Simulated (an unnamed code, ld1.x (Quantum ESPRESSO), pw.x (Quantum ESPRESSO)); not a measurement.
Equation-of-state test of one TM potential (Cd)

- Element: Cd (Z = 48)
- Generator: ld1.x (Quantum ESPRESSO) 7.5
- Type: norm-conserving Troullier–Martins (Kleinman–Bylander form)
- Functional: LDA (PW92)
- Relativity: scalar-relativistic
- Frozen core: [Kr]
- Valence charge: 12
- Reference configuration: 4d10 5s1 5p0 (charge +1)
- Partial waves: 5p (bound, empty): rc 2.55 bohr; 4d (bound): rc 1.35 bohr; 5s (bound): rc 1.60 bohr
- Local potential: the s channel
- Core correction: Bessel-smoothed model core, default radius (core density twice the valence density)

Crystal test: bcc Cd in pw.x 7.5, no spin, 13³ k-points, Fermi–Dirac smearing 0.01 Ry, cutoffs 170/680 Ry. The reference is all-electron LAPW (unnamed code) with the same functional, mesh and smearing; V0 and B0 come from Birch–Murnaghan fits to the pressures at five volumes. Errors are pseudo minus all-electron; Δ is the rms difference of the E(V) curves that follow from these fits, minima aligned, over ±6 % about the mean V0. Mesh and smearing are coarse, so the numbers serve the comparison and aren't converged zero-temperature values; the lattice is a test structure that the element need not adopt.

| V (Å³/atom) | P all-electron (GPa) | P pseudo (GPa) |
| --- | --- | --- |
| 19.153 | 4.47 | 5.95 |
| 19.657 | 2.33 | 3.65 |
| 20.161 | 0.52 | 1.70 |
| 20.665 | -1.02 | 0.04 |
| 21.169 | -2.33 | -1.37 |

All-electron: a0 = 3.438 Å (V0 = 20.32 Å³/atom), B0 = 63.9 GPa.

Pseudopotential: mean pressure error (GPa): +1.20; a0 (Å): 3.458; a0 error (%): +0.58; B0 error (%): -2.4; Δ (meV/atom): 5.0. This is a poor potential for the solid.

Problem. At the middle volume, how do free energy and pressure move when the wave cutoff is lowered (ecutrho kept at four times it)?

Solution.

```tsv
cutoff (Ry)	shift of F (meV/atom)	shift of P (GPa)
76	+199.6	-12.61
102	+25.4	+0.04
136	+7.0	-0.30
```

The run at the middle volume (84 k-points, 8 iterations) took about 67 s on one core of a shared host (Neoverse-V2, 96 threads, 371 GiB, load 47).
